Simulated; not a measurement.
ErSi2: competing structures

All numbers below come from an electronic-structure code, DFT PBE, scalar-relativistic, plane waves, PAW, and for the lanthanide a 4f-in-core norm-conserving potential. Settings: cutoff 770 eV, Γ-centred meshes spaced at most about 0.3 Å⁻¹, and about 0.25 Å⁻¹ or finer for metals (2π included), Gaussian smearing. No spin polarisation.

Energies over the elements count from the elements' standard structures at the same level, with no fitted energy shifts.

All energies are static (0 K, no zero-point motion). The comparison covers the computed candidates alone.

Invented guesses were relaxed alike, and ends that match in structure were merged. ΔE counts from the first row. Coordination counts Si atoms around Er (those within 1.25 times the shortest such distance or 1.15 times the sum of covalent radii, 1.27 where that leaves under three; a plus sign parts nearer from farther groups). The ends were matched against large subsets of the Crystallography Open Database and the Materials Project, so a missing match doesn't prove that a structure is unreported.

| # | reached from | type and space group | atoms | Å³/atom | coordination | ΔE (meV/atom) | gap on mesh (eV) | in databases |
| --- | --- | --- | --- | --- | --- | --- | --- | --- |
| 1 | TiB2 type (P6/mmm) | AlB2, P6/mmm (No. 191) | 3 | 18.7 | Er 12 | 0 | 0.00 | matches a Materials Project cell |
| 2 | HoNi2 type (Fd-3m) | cubic Laves (C15), Fd-3m (No. 227) | 6 | 17.5 | Er 12 | 184 | 0.00 | no match |
| 3 | Dy2In type (P6_3/mmc) | Ni2In, P6_3/mmc (No. 194) | 6 | 19.5 | Er 5+6 | 386 | 0.00 | no match |

The lowest: Space group P6/mmm (No. 191), hexagonal, a = 4.090 Å, c = 3.877 Å. Around Er lie 12 Si at 3.06 Å; Si has 3 Si at 2.36 Å and 6 Er at 3.06 Å. Its energy over the elements is −0.48 eV/atom. It lies below the elements, which doesn't yet make it stable against other compounds or structures. An observed structure of this formula, if there is one, may be missing.

```cif
data_structure
_symmetry_space_group_name_H-M 'P6/mmm'
_symmetry_Int_Tables_number 191
_cell_length_a 4.0902
_cell_length_b 4.0902
_cell_length_c 3.8768
_cell_angle_alpha 90.000
_cell_angle_beta 90.000
_cell_angle_gamma 120.000
_cell_volume 56.17
loop_
_atom_site_label
_atom_site_type_symbol
_atom_site_symmetry_multiplicity
_atom_site_Wyckoff_symbol
_atom_site_fract_x
_atom_site_fract_y
_atom_site_fract_z
_atom_site_occupancy
Er1 Er 1 a 0.00000 0.00000 0.00000 1
Si1 Si 2 d 0.33333 0.66667 0.50000 1
```

The second: Space group Fd-3m (No. 227), cubic, a = 7.484 Å. Er has 12 Si at 3.10 Å and 4 Er at 3.24 Å; Si is surrounded by 6 Si at 2.65 Å and 6 Er at 3.10 Å. Counting Si atoms around Er, the first and the second both have Er 12. The first holds Si–Si nets (shortest 2.36 Å); in the second the shortest Si–Si distance is 2.65 Å, near bonding range too. Cells relaxed within their symmetry can be saddle points.

```
Er Si
1.0
     0.00000    3.74177    3.74177
     3.74177    0.00000    3.74177
     3.74177    3.74177    0.00000
Er Si
2 4
Direct
  0.50000 0.50000 0.50000
  0.75000 0.75000 0.75000
  0.12500 0.12500 0.12500
  0.62500 0.12500 0.12500
  0.12500 0.12500 0.62500
  0.12500 0.62500 0.12500
```

Some structure types and database cells were kept out of the candidates from the start, so a known form may be missing.

The lanthanide is trivalent by construction, without f bands, f moments or other valences. The reference runs of the other elements, and any phases without the lanthanide, used 420 eV, which shifts energies against them by under 10 meV/atom. The lanthanide's reference is the lowest of its hcp, dhcp and fcc cells.
